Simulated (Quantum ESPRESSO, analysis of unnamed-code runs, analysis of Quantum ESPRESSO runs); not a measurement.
# Substitutional Se in Si: charge-transition level, PBE (Quantum ESPRESSO), part 5 of 6

How near does this set-up come to the measured charge-transition level? Subject: substitutional Se in Si. Set-up: PBE, GBRV 1.5 PBE, 32-site cell, PBE lattice, k: the zone centre alone then 2x2x2 shifted, smearing 0.5 eV, dielectric constants 11.7 and 11.7 (handbook). The model is a cell of 32 host atoms with 1 Si taken out and 1 Se put in. The level is the Fermi energy at which two charge states have equal formation energy, after a correction for the images of the charge.

Quantum ESPRESSO 7.5; PBE, GBRV 1.5 PBE, 32-site cell, PBE lattice, k: the zone centre alone then 2x2x2 shifted, smearing 0.5 eV, dielectric constants 11.7 and 11.7 (handbook).

So far: The structure; Relaxation, charge +2; Single point, charge +2; Relaxation, charge +1; Single point, charge +1.

## (6) Relaxation, charge 0

Level of this step: Quantum ESPRESSO plane-wave DFT, PBE, GBRV 1.5 PBE potentials; relaxation of all atoms of a defect supercell (Quantum ESPRESSO).

pw.in reads:

```
&CONTROL
  calculation = 'relax'
  prefix = 'pwscf'
  outdir = './tmp'
  pseudo_dir = './pseudo'
  tprnfor = .true.
  disk_io = 'low'
  nstep = 70
  forc_conv_thr = 0.00078
  etot_conv_thr = 0.0001
/
&SYSTEM
  ibrav = 0
  nat = 32
  ntyp = 2
  ecutwfc = 45
  ecutrho = 360
  nbnd = 69
  occupations = 'smearing'
  smearing = 'gaussian'
  degauss = 0.03674932
  nosym = .true.
/
&ELECTRONS
  conv_thr = 3d-08
  electron_maxstep = 100
  mixing_beta = 0.5
/
&IONS
  ion_dynamics = 'bfgs'
/
ATOMIC_SPECIES
Si    28.0850 si_pbe_v1.uspp.F.UPF
Se    78.9710 se_pbe_v1.uspp.F.UPF
CELL_PARAMETERS angstrom
  -5.4682344339    5.4682344339    5.4682344339
   5.4682344339   -5.4682344339    5.4682344339
   5.4682344339    5.4682344339   -5.4682344339
ATOMIC_POSITIONS crystal
Si    -0.0053751756   -0.0057593470    0.4967577813
Si    -0.0011311971    0.2542815184    0.2535264129
[... 1 atom line left out ...]
Si    -0.0034780634    0.7462695663    0.7435623773
Si     0.2502307961    0.0018563566    0.2456817847
[... 1 atom line left out ...]
Si     0.2477972708    0.4936387829    0.7473514564
[... 3 atom lines left out ...]
Se     0.5018965251    0.4970601553    0.5031211833
Si     0.5047891119    0.7551368908    0.2557364246
Si     0.7526678612   -0.0035873273    0.7484300212
Si     0.7449460330    0.2505560349    0.4969541057
Si     0.7495754602    0.5020786793    0.2553559357
[... 7 atom lines left out ...]
Si     0.2500875151    0.4991188688    0.4945293378
[... 2 atom lines left out ...]
Si     0.4935987928    0.2460136158    0.4964792872
Si     0.5005351586    0.4951508664    0.2464628438
[... 4 atom lines left out ...]
Si     0.7519379808    0.7486992650    0.7456532371
K_POINTS gamma
```

Command:

```console
OMP_NUM_THREADS=1 mpirun -n 4 pw.x -in pw.in > pw.out
```

Output:

```text
[banner, memory and clock lines left out]
          URL

     gamma-point specific algorithms are used

     bravais-lattice index     =            0
     lattice parameter (alat)  =      17.8981  a.u.
     unit-cell volume          =    4413.6508 (a.u.)^3
     number of atoms/cell      =           32
     number of atomic types    =            2
     number of electrons       =       130.00
     number of Kohn-Sham states=           69
     kinetic-energy cutoff     =      45.0000  Ry
     charge density cutoff     =     360.0000  Ry
     scf convergence threshold =      3.0E-08
     mixing beta               =       0.5000
     number of iterations used =            8  plain     mixing
     energy convergence thresh.=      1.0E-04
     force convergence thresh. =      7.8E-04
     Exchange-correlation= SLA  PW   PBE  PBE
                           (   1   4   3   4   0   0   0)
     nstep                     =           70

     celldm(1)=  17.898087  celldm(2)=   0.000000  celldm(3)=   0.000000
     celldm(4)=   0.000000  celldm(5)=   0.000000  celldm(6)=   0.000000

     crystal axes: (cart. coord. in units of alat)
               a(1) = (  -0.577350   0.577350   0.577350 )
               a(2) = (   0.577350  -0.577350   0.577350 )
               a(3) = (   0.577350   0.577350  -0.577350 )

     reciprocal axes: (cart. coord. in units 2 pi/alat)
               b(1) = ( -0.000000  0.866025  0.866025 )
               b(2) = (  0.866025 -0.000000  0.866025 )
               b(3) = (  0.866025  0.866025  0.000000 )

     PseudoPot. # 1 for Si read from file:
     si_pbe_v1.uspp.F.UPF
     Pseudo is Ultrasoft + core correction, Zval =  4.0
     Generated by new atomic code, or converted to UPF format
     Using radial grid of  899 points,  6 beta functions with:
                l(1) =   0
                l(2) =   0
                l(3) =   1
                l(4) =   1
                l(5) =   2
                l(6) =   2
     Q(r) pseudized with  8 coefficients,  rinner =    0.900   0.900   0.900
                                                       0.900   0.900

     PseudoPot. # 2 for Se read from file:
     se_pbe_v1.uspp.F.UPF
     Pseudo is Ultrasoft + core correction, Zval =  6.0
     Generated by new atomic code, or converted to UPF format
     Using radial grid of  877 points,  6 beta functions with:
                l(1) =   0
                l(2) =   0
                l(3) =   1
                l(4) =   1
                l(5) =   2
                l(6) =   2
     Q(r) pseudized with  8 coefficients,  rinner =    1.300   1.300   1.300
                                                       1.300   1.300

     atomic species   valence    mass     pseudopotential
     Si                4.00    28.08500     Si( 1.00)
     Se                6.00    78.97100     Se( 1.00)

     No symmetry found

   Cartesian axes

     site n.     atom                  positions (alat units)
         1        Si     tau(   1) = (   0.2865814   0.2870250  -0.2932318  )
         2        Si     tau(   2) = (   0.2938361  -0.0010891  -0.0002171  )
         3        Si     tau(   3) = (   0.2847664  -0.2856624   0.2868004  )
         4        Si     tau(   4) = (   0.8621629  -0.0035711  -0.0004451  )
         5        Si     tau(   5) = (  -0.0015546   0.2852435   0.0036981  )
         6        Si     tau(   6) = (   0.0002861  -0.0038557   0.2850806  )
         7        Si     tau(   7) = (   0.5734202   0.2895469  -0.0034153  )
         8        Si     tau(   8) = (   0.5823673  -0.0016294   0.2884658  )
         9        Si     tau(   9) = (  -0.2850545   0.2925168   0.2886289  )
        10        Si     tau(  10) = (   0.2911058   0.5764136  -0.0045917  )
        11        Se     tau(  11) = (   0.2876849   0.2932694   0.2862708  )
        12        Si     tau(  12) = (   0.2921879   0.0031111   0.5797691  )
        13        Si     tau(  13) = (  -0.0045179   0.8687304   0.0003756  )
        14        Si     tau(  14) = (   0.0014804   0.5723528   0.2878368  )
        15        Si     tau(  15) = (   0.0045375   0.2903222   0.5752130  )
        16        Si     tau(  16) = (  -0.0006855   0.0052293   0.8657944  )
        17        Si     tau(  17) = (   0.1439633   0.1436905  -0.1391116  )
[...]
25        Si     tau(  25) = (   0.1426716   0.7194723  -0.1398448  )
        26        Si     tau(  26) = (   0.1436991   0.4295858   0.1403730  )
        27        Si     tau(  27) = (   0.1391868   0.1454040   0.4325642  )
        28        Si     tau(  28) = (   0.1430587  -0.1431118   0.7167148  )
        29        Si     tau(  29) = (  -0.1437080   0.7201298   0.1393330  )
        30        Si     tau(  30) = (  -0.1483688   0.4312145   0.4359084  )
        31        Si     tau(  31) = (  -0.1433495   0.1409594   0.7177533  )
        32        Si     tau(  32) = (   0.4286332   0.4323730   0.4358902  )

     number of k points=     1  Gaussian smearing, width (Ry)=  0.0367
                       cart. coord. in units 2pi/alat
        k(    1) = (   0.0000000   0.0000000   0.0000000), wk =   2.0000000

     Dense  grid:   254638 G-vectors     FFT dimensions: ( 120, 120, 120)

     Smooth grid:    90157 G-vectors     FFT dimensions: (  80,  80,  80)

     Initial potential from superposition of free atoms

     starting charge     129.9791, renormalised to     130.0000
     Starting wfcs are  128 randomized atomic wfcs

     Self-consistent Calculation

     iteration #  1     ecut=    45.00 Ry     beta= 0.50
     Davidson diagonalization with overlap
     ethr =  1.00E-02,  avg # of iterations =  3.0

     Threshold (ethr) on eigenvalues was too large:
     Diagonalizing with lowered threshold

     Davidson diagonalization with overlap
     ethr =  8.72E-04,  avg # of iterations =  6.0

     total energy              =    -340.53061154 Ry
     estimated scf accuracy    <       1.23370998 Ry

     iteration #  2     ecut=    45.00 Ry     beta= 0.50
     Davidson diagonalization with overlap
     ethr =  9.49E-04,  avg # of iterations =  4.0

     total energy              =    -340.52597211 Ry
     estimated scf accuracy    <       0.71254390 Ry

     iteration #  3     ecut=    45.00 Ry     beta= 0.50
     Davidson diagonalization with overlap
     ethr =  5.48E-04,  avg # of iterations =  5.0

     total energy              =    -340.66846843 Ry
     estimated scf accuracy    <       0.20278103 Ry

     iteration #  4     ecut=    45.00 Ry     beta= 0.50
     Davidson diagonalization with overlap
     ethr =  1.56E-04,  avg # of iterations =  3.0

[...]
atom    1 type  1   force =     0.00019428   -0.00005838    0.00003930
     atom    2 type  1   force =    -0.00034764    0.00014126   -0.00056261
     atom    3 type  1   force =    -0.00019997   -0.00018081    0.00085981
     atom    4 type  1   force =    -0.00021673   -0.00010202   -0.00027609
     atom    5 type  1   force =     0.00069160   -0.00003189   -0.00011496
     atom    6 type  1   force =    -0.00044850    0.00003988   -0.00014634
     atom    7 type  1   force =     0.00036456    0.00003688    0.00007915
     atom    8 type  1   force =    -0.00010845    0.00018343   -0.00043513
     atom    9 type  1   force =     0.00028664    0.00029045   -0.00018824
     atom   10 type  1   force =     0.00009930   -0.00016983    0.00029690
     atom   11 type  2   force =    -0.00026166   -0.00016928    0.00040020
     atom   12 type  1   force =     0.00029212    0.00044492    0.00090552
     atom   13 type  1   force =    -0.00040933   -0.00027530   -0.00040697
     atom   14 type  1   force =    -0.00018700   -0.00020384    0.00004702
     atom   15 type  1   force =     0.00011713    0.00076009    0.00033074
     atom   16 type  1   force =     0.00005685   -0.00012564   -0.00000907
[...]
Total force =     0.003423     Total SCF correction =     0.000017
     Energy error            =      3.0E-05 Ry
     Gradient error          =      9.1E-04 Ry/Bohr

     number of scf cycles    =  15
     number of bfgs steps    =  14

     energy             old  =    -340.7830610473 Ry
     energy             new  =    -340.7830908820 Ry

     CASE: energy            _new < energy            _old

     new trust radius        =       0.0039839670 bohr
     new conv_thr            =       0.0000000003 Ry

ATOMIC_POSITIONS (crystal)
Si              -0.0014489351       -0.0018847169        0.4986344038
Si              -0.0051637421        0.2452456295        0.2452367222
Si              -0.0016740059        0.4982844582       -0.0009597979
Si               0.0029440310        0.7489192133        0.7489274200
Si               0.2445348938       -0.0052727818        0.2441484557
Si               0.2447766196        0.2449825613       -0.0047232813
Si               0.2488107770        0.4985182103        0.7526250152
Si               0.2491784090        0.7536608155        0.4993228029
Si               0.4993350755       -0.0014524282       -0.0006324505
Si               0.4983170296        0.2486628225        0.7532073163
Se               0.4990299063        0.4984367798        0.4997082186
Si               0.4979893861        0.7526940442        0.2490768059
Si               0.7488645428        0.0031395691        0.7485843528
Si               0.7534841390        0.2492998903        0.4996856810
Si               0.7522405402        0.4985348765        0.2487031178
Si               0.7490510366        0.7491094537        0.0033682664
[...]
NEW-OLD atomic charge density approx. for the potential

     Self-consistent Calculation

     iteration #  1     ecut=    45.00 Ry     beta= 0.50
     Davidson diagonalization with overlap
     ethr =  1.00E-06,  avg # of iterations =  2.0

     Threshold (ethr) on eigenvalues was too large:
     Diagonalizing with lowered threshold

     Davidson diagonalization with overlap
     ethr =  2.51E-09,  avg # of iterations = 15.0

     total energy              =    -340.78310858 Ry
     estimated scf accuracy    <       0.00000504 Ry

     iteration #  2     ecut=    45.00 Ry     beta= 0.50
     Davidson diagonalization with overlap
     ethr =  3.88E-09,  avg # of iterations =  2.0

     total energy              =    -340.78310915 Ry
     estimated scf accuracy    <       0.00000117 Ry

     iteration #  3     ecut=    45.00 Ry     beta= 0.50
     Davidson diagonalization with overlap
     ethr =  8.98E-10,  avg # of iterations =  3.0

     total energy              =    -340.78310929 Ry
     estimated scf accuracy    <       0.00000037 Ry

     iteration #  4     ecut=    45.00 Ry     beta= 0.50
     Davidson diagonalization with overlap
     ethr =  2.86E-10,  avg # of iterations = 18.0

     total energy              =    -340.78310934 Ry
     estimated scf accuracy    <       0.00000008 Ry

     iteration #  5     ecut=    45.00 Ry     beta= 0.50
     Davidson diagonalization with overlap
     ethr =  6.53E-11,  avg # of iterations = 17.0

     total energy              =    -340.78310935 Ry
     estimated scf accuracy    <          4.5E-09 Ry

     iteration #  6     ecut=    45.00 Ry     beta= 0.50
     Davidson diagonalization with overlap
     ethr =  3.45E-12,  avg # of iterations = 17.0

     total energy              =    -340.78310935 Ry
     estimated scf accuracy    <          1.6E-09 Ry

     iteration #  7     ecut=    45.00 Ry     beta= 0.50
     Davidson diagonalization with overlap
     ethr =  1.23E-12,  avg # of iterations = 18.0

     End of self-consistent calculation

          k = 0.0000 0.0000 0.0000 ( 11272 PWs)   bands (ev):

    -7.7249  -5.6248  -3.9532  -3.9518  -3.9483  -3.8421  -3.8369  -3.8366
    -3.7911  -3.7899  -3.7874  -3.6637  -3.6621  -2.3622  -1.7857  -1.7791
    -1.7458  -1.7441  -1.7422  -0.3169   0.4895   0.4916   0.4941   0.5652
     0.5661   0.5668   0.5869   0.5883   0.5894   0.6189   0.6198   1.9439
     1.9453   1.9468   2.2008   2.2308   2.2318   2.3648   2.3652   2.3670
     2.3965   2.3967   2.3978   3.0847   3.0863   3.0897   3.2229   3.2263
     3.2269   4.4011   4.4055   4.4073   4.5171   4.5213   4.5221   4.7168
     4.7714   4.7752   4.8196   4.8245   4.8254   5.8919   5.8936   5.8973
     5.9565   6.7708   6.7725   6.7741   6.9552

     the Fermi energy is     6.3593 ev

!    total energy              =    -340.78310935 Ry
     estimated scf accuracy    <          1.5E-10 Ry
     smearing contrib. (-TS)   =      -0.07346443 Ry
     internal energy E=F+TS    =    -340.70964492 Ry

     The total energy is F=E-TS. E is the sum of the following terms:
     one-electron contribution =      79.29607863 Ry
     hartree contribution      =      19.81748906 Ry
     xc contribution           =    -163.08548103 Ry
     ewald contribution        =    -276.73773158 Ry

     convergence has been achieved in   7 iterations

     Forces acting on atoms (cartesian axes, Ry/au):

[...]
atom   25 type  1   force =     0.00007426   -0.00015581   -0.00010531
     atom   26 type  1   force =     0.00052080   -0.00023385   -0.00014524
     atom   27 type  1   force =     0.00057501   -0.00020571   -0.00027264
     atom   28 type  1   force =     0.00006403   -0.00002345    0.00017196
     atom   29 type  1   force =     0.00042420   -0.00017395    0.00004214
     atom   30 type  1   force =    -0.00051006   -0.00034095    0.00016470
     atom   31 type  1   force =    -0.00004420    0.00036426   -0.00008902
     atom   32 type  1   force =     0.00016888    0.00006846   -0.00077665

     Total force =     0.002798     Total SCF correction =     0.000009
     Energy error            =      1.8E-05 Ry
     Gradient error          =      7.8E-04 Ry/Bohr

     bfgs converged in  16 scf cycles and  15 bfgs steps
     (criteria: energy <  1.0E-04 Ry, force <  7.8E-04 Ry/Bohr)

     End of BFGS Geometry Optimization

     Final energy             =    -340.7831093520 Ry

     File ./tmp/pwscf.bfgs deleted, as requested
Begin final coordinates

ATOMIC_POSITIONS (crystal)
[...]
Si               0.4992977791       -0.0003150335        0.7483665567
Si               0.4987677645        0.2201673136        0.4988135402
Si               0.4986436464        0.4988599609        0.2225322129
Si               0.4986607788        0.7469797040       -0.0004141586
Si               0.7477191496       -0.0005677679        0.4985827627
Si               0.7505597920        0.2502526194        0.2507217347
Si               0.7473769034        0.4989143311       -0.0004438014
Si               0.7764348387        0.7768223147        0.7766114851
End final coordinates
```

The run converged, but on settings that a careful run would not use, so its numbers are not the defect's.

[end of part 5 of 6]

[Logs are printed without paths, hosts, clocks, repeated set-up lines and the standing remarks that a program may print on its own settings, such as how far it seeks lower states.]

[Hosts, paths, dates, database ids (printed as entryN), source tags and the programs' standing remarks are cut or masked in the printed files.]

[For some hosts the program warned that the k-mesh of the response run may be too coarse for force constants and the static dielectric constant; such warnings are not shown here.]
